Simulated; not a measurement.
The calculation used DFT PBE, scalar-relativistic, plane waves, PAW. Cutoff 420 eV, Γ-centred 12×12×2 mesh (12-atom cell), Gaussian smearing of 0.02 eV, no spin polarisation.

The zero of energy is the elements' standard structures at the same level (O₂ as a molecule); no fitted shifts are applied.

Task: Propose a candidate for a hexagonal semiconductor with formula MgZn2O3, with a gap near 1.3 eV, a formation energy near −1.82 eV/atom and about 12 Å³ per atom, in a cell of 12 atoms.

Result: MgZn2O3, space group P6_3mc (No. 186). Mg is surrounded by 4 O at 1.98–2.00 Å; Zn on its first site is surrounded by 4 O at 2.00–2.01 Å; Zn on its second site is surrounded by 4 O at 2.00–2.01 Å; O on its first site has 4 Zn at 2.00–2.01 Å; 2 more sites not described.

```cif
data_structure
_symmetry_space_group_name_H-M 'P 1'
_symmetry_Int_Tables_number 1
_cell_length_a 3.2906
_cell_length_b 3.2906
_cell_length_c 15.7159
_cell_angle_alpha 90.000
_cell_angle_beta 90.000
_cell_angle_gamma 120.000
_cell_volume 147.37
loop_
_atom_site_label
_atom_site_type_symbol
_atom_site_fract_x
_atom_site_fract_y
_atom_site_fract_z
_atom_site_occupancy
Mg1 Mg 0.33333 0.66667 0.33176 1
Mg2 Mg 0.66667 0.33333 0.83176 1
Zn1 Zn 0.33333 0.66667 0.00000 1
Zn2 Zn 0.33333 0.66667 0.66773 1
Zn3 Zn 0.66667 0.33333 0.16773 1
Zn4 Zn 0.66667 0.33333 0.50000 1
O1 O 0.33333 0.66667 0.12799 1
O2 O 0.33333 0.66667 0.45930 1
O3 O 0.33333 0.66667 0.79532 1
O4 O 0.66667 0.33333 0.29532 1
O5 O 0.66667 0.33333 0.62799 1
O6 O 0.66667 0.33333 0.95930 1
```

| Property | Result |
| --- | --- |
| Volume per atom | 12.28 Å³ |
| Density | 4.58 g/cm³ |
| Formation energy | −1.825 eV/atom |
| Gap on the 12×12×2 mesh of the 12-atom cell | 1.34 eV |

The cell was found from a structure generator's guess, not taken from experiment. Other answers may fit too; this one was computed.

Kohn–Sham gaps at this level usually fall short of measured ones. A later test with randomly moved atoms came back to the same energy, though modes that don't fit the test's cell weren't probed.

Wall time of the runs with 12 atoms in the input, where recorded: PBE single point, 11 s; PBE cell relaxation, 4.6 min. They ran on one thread of Intel Xeon at 2.5 GHz (Skylake/Cascade Lake). Launch command: `dft run input.yaml --threads 1 --pin off --max-ram 2560MiB --backend cpu --events-out ev --progress --plain --runs-dir out`. The times give a sense of scale, and aren't a controlled comparison. The hosts were shared with other jobs. The program was a development build.
